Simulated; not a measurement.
An ordered 8-atom cell of Al₃GaN₄ on the zincblende lattice (I-42m), relaxed with r2SCAN. The symmetry is I-42m (No. 121, tetragonal); conventional cell a = 4.402 Å, c = 8.800 Å, 10.66 Å³ an atom. Al is surrounded by 4 N at 1.89 Å; N is surrounded by 3 Al at 1.89 Å and 1 Ga at 1.95 Å; Ga is surrounded by 4 N at 1.95 Å.

```
Al N Ga
1.0
    -2.20084    2.20084    4.39980
     2.20084   -2.20084    4.39980
     2.20084    2.20084   -4.39980
Al N Ga
3 4 1
Direct
  0.75000 0.25000 0.50000
  0.50000 0.50000 0.00000
  0.25000 0.75000 0.50000
  0.12866 0.61578 0.00000
  0.87134 0.87134 0.48711
  0.61578 0.12866 0.00000
  0.38422 0.38422 0.51289
  0.00000 0.00000 0.00000
```

The questions ask for values computed with a plane-wave code on this geometry. (Calculated; spin-unpolarised; the phase may be known or hypothetical.)

Given (8×8×8 mesh): The r2SCAN gap is indirect, 3.98 eV (Γ to M), below the direct gap of 3.99 eV at Γ. Least and direct gap differ so little that the kind isn't settled. The lowest empty level at Γ lies only 11 meV higher, so the place of the conduction bottom isn't settled.

Q: How does the gap change from r2SCAN to PBE (8×8×8)?

A: The PBE gap is indirect, 3.41 eV (Γ to M), below the direct gap of 3.43 eV at Γ. Least and direct gap differ so little that the kind isn't settled. The lowest empty level at Γ lies only 13 meV higher, so the place of the conduction bottom isn't settled. The gap differs by -0.57 eV from r2SCAN's.

Q: What does PBE0 give for the gap (6×6×6 mesh)?

A: The PBE0 gap is indirect, 5.34 eV (Γ to M), below the direct gap of 5.35 eV at Γ. Least and direct gap differ so little that the kind isn't settled. The lowest empty level at Γ lies only 11 meV higher, so the place of the conduction bottom isn't settled. The gap differs by +1.36 eV from r2SCAN's.

Q: How strongly does the crystal screen a field with clamped ions (r2SCAN)?

A: The electronic dielectric tensor ε∞ is 4.52 in all directions. Born charges, averaged over directions: Al +2.55 to +2.57, N -2.56, Ga +2.56 e.

Cost: 6 timed runs behind this (inputs of 8 atoms) needed 5.5 s to 2.2 min of wall time each (median 28 s), on 4 threads of Arm Neoverse V2. Of these: PBE band structure, 5.5 s; r2SCAN single point, 10 s; PBE relaxation, 27 s; r2SCAN relaxation, 30 s; PBE0 single point, 2.2 min. Launch command: `dft run input.yaml --threads 4 --pin off --max-ram 6451MiB --backend cpu --events-out ev --progress --plain --runs-dir out`. This isn't a like-for-like benchmark. The hosts were shared, and the program was a development build.
